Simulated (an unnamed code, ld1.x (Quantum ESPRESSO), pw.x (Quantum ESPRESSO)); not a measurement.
## From atom to crystal: TM potential for lithium (Li)

- Element: Li
- Generator: ld1.x (Quantum ESPRESSO) 7.5
- Type: norm-conserving Troullier–Martins (Kleinman–Bylander form)
- Functional: PBE
- Relativity: scalar-relativistic
- Frozen core: [He]
- Valence charge: 1
- Reference configuration: 2s1 2p0
- Partial waves: 2s (bound): rc 2.25 bohr; 2p (bound, empty): rc 4.20 bohr
- Local potential: all-electron potential smoothed inside 2.20 bohr (lloc = -1)
- Core correction: Bessel-smoothed model core inside 1.20 bohr

Atomic tests: cutoffs needed: 6 Ry and 6 Ry (the cutoffs (Ry, on a coarse ladder) from which the occupation-weighted sum of valence levels, in a spherical-Bessel basis at the reference potential, stays within 10 and 1 mRy of its value at 400 Ry); ghost test: no extra level below or beside the all-electron valence levels (s, p, d, f tested) (spherical-Bessel basis up to 400 Ry, 20 bohr box); largest excitation error: -7.0 meV (all-electron minus pseudo) for 2s0 2p1, out of 2 test configurations.

Crystal test: fcc Li in pw.x 7.5, no spin, 13³ k-points, Fermi–Dirac smearing 0.01 Ry, cutoffs 50/200 Ry. The reference is all-electron LAPW (unnamed code) with the same functional, mesh and smearing; V0 and B0 come from Birch–Murnaghan fits to the pressures at five volumes. Errors are pseudo minus all-electron; Δ is the rms difference of the E(V) curves that follow from these fits, minima aligned, over ±6 % about the mean V0. Mesh and smearing are coarse, so the numbers serve the comparison and aren't converged zero-temperature values; the lattice is a test structure that the element need not adopt.

```json
{"V (Å³/atom)": "19.331", "P all-electron (GPa)": "0.71", "P pseudo (GPa)": "0.11"}
{"V (Å³/atom)": "19.839", "P all-electron (GPa)": "0.31", "P pseudo (GPa)": "-0.24"}
{"V (Å³/atom)": "20.348", "P all-electron (GPa)": "-0.05", "P pseudo (GPa)": "-0.54"}
{"V (Å³/atom)": "20.857", "P all-electron (GPa)": "-0.37", "P pseudo (GPa)": "-0.82"}
{"V (Å³/atom)": "21.365", "P all-electron (GPa)": "-0.66", "P pseudo (GPa)": "-1.06"}
```

All-electron: a0 = 4.329 Å (V0 = 20.28 Å³/atom), B0 = 13.7 GPa.

Pseudopotential: mean pressure error (GPa): -0.50; a0 (Å): 4.271; a0 error (%): -1.33; B0 error (%): -2.9; Δ (meV/atom): 2.4. The largest radius (4.20 bohr) exceeds half the bond length (2.90 bohr), so the spheres overlap, which is one possible source of error among others. This is a poor potential for the solid.

**Question.** At the middle volume, how do free energy and pressure move when the wave cutoff is lowered (ecutrho kept at four times it)?

**Answer.**

```tsv
cutoff (Ry)	shift of F (meV/atom)	shift of P (GPa)
22	+1.5	+0.01
30	+0.6	-0.01
40	+0.1	+0.00
```

The run at the middle volume (84 k-points, 5 iterations) took about 4.4 s on one core of a shared host (Intel(R) Xeon(R) Platinum 8488C, 192 threads, 744 GiB, load 49).
